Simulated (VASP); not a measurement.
# VASP 6.6.1 run: Li2S

INCAR

```
ISMEAR = -1
NELM = 120
ENCUT = 800
LCHARG = .FALSE.
EDIFF = 1E-7
IBRION = -1
LASPH = .TRUE.
LWAVE = .FALSE.
NSW = 0
SIGMA = 0.05
GGA = PE
ISIF = 2
ALGO = VeryFast
PREC = Accurate
LREAL = .FALSE.
NBANDS = 13
```

KPOINTS

```
KPOINTS created by Atomic Simulation Environment
0
Gamma
8 8 8
0 0 0
```

POSCAR

```
S  Li
 1.0000000000000000
    -0.0000000000000000    2.8452942294682249    2.8452942294682249
     2.8452942294682249    0.0000000000000000    2.8452942294682249
     2.8452942294682249    2.8452942294682249   -0.0000000000000000
 S   Li
   1   2
Cartesian
 -0.0000000000000000  0.0000000000000000  0.0000000000000000
  1.4226471147341122  1.4226471147341122  1.4226471147341122
  4.2679413442023364  4.2679413442023364  4.2679413442023364
```

The recommended PBE PAW datasets give the neutral cell 12 valence electrons.

Command

```
mpirun -np 1 vasp_std
```

Q: How does this run end, and what does it give?

A: It converged. Results: gap between bands v and c on the k mesh 3.39 eV; least direct gap on the k mesh 4.81 eV; pressure 0.2 GPa. Band v is the last that the valence electrons fill when counted band by band, and c is the next.

OSZICAR

```
N       E                     dE             d eps       ncg     rms          rms(c)
RMM:   1    -0.799624985480E+02   -0.79962E+02   -0.54485E+03   377   0.917E+02
RMM:   2     0.132016742336E+02    0.93164E+02   -0.55411E+02   377   0.164E+02
RMM:   3    -0.934008868287E+00   -0.14136E+02   -0.12861E+02   377   0.702E+01
RMM:   4    -0.629790696191E+01   -0.53639E+01   -0.36990E+01   377   0.445E+01
RMM:   5    -0.770579290107E+01   -0.14079E+01   -0.12472E+01   377   0.290E+01
RMM:   6    -0.854765985695E+01   -0.84187E+00   -0.71940E+00   377   0.243E+01
RMM:   7    -0.926029019151E+01   -0.71263E+00   -0.63421E+00   377   0.216E+01
RMM:   8    -0.987236814719E+01   -0.61208E+00   -0.60747E+00   377   0.209E+01
RMM:   9    -0.113837577034E+02   -0.15114E+01   -0.14336E+01  1391   0.185E+01
RMM:  10    -0.120650592634E+02   -0.68130E+00   -0.62052E+00  1486   0.118E+01
...
RMM:  25    -0.119948532038E+02    0.69475E-05   -0.58767E-05  1368   0.431E-02    0.584E-02
RMM:  26    -0.119948404316E+02    0.12772E-04   -0.31016E-05  1334   0.337E-02    0.344E-02
RMM:  27    -0.119948360478E+02    0.43838E-05   -0.17667E-05  1364   0.255E-02    0.223E-02
RMM:  28    -0.119948310944E+02    0.49534E-05   -0.98480E-06  1295   0.204E-02    0.542E-03
RMM:  29    -0.119948308043E+02    0.29008E-06   -0.65507E-06  1373   0.155E-02    0.111E-03
RMM:  30    -0.119948309300E+02   -0.12566E-06   -0.30625E-06  1262   0.101E-02    0.922E-04
RMM:  31    -0.119948312721E+02   -0.34207E-06   -0.17223E-06  1103   0.706E-03    0.325E-04
RMM:  32    -0.119948313790E+02   -0.10695E-06   -0.93764E-07  1003   0.517E-03    0.404E-04
RMM:  33    -0.119948314463E+02   -0.67306E-07   -0.67572E-07   990   0.421E-03
   1 F= -.11994831E+02 E0= -.11994831E+02  d E =-.242911E-11
```

On sound settings PBE gives a gap of 3.39 eV on its mesh and a pressure of 0.2 GPa for the intended cell.

Cost: the VASP run behind this (3 atoms in its input) took 1.8 min of wall time on one MPI rank of Intel Xeon Platinum 8488C. The host was shared with other jobs.
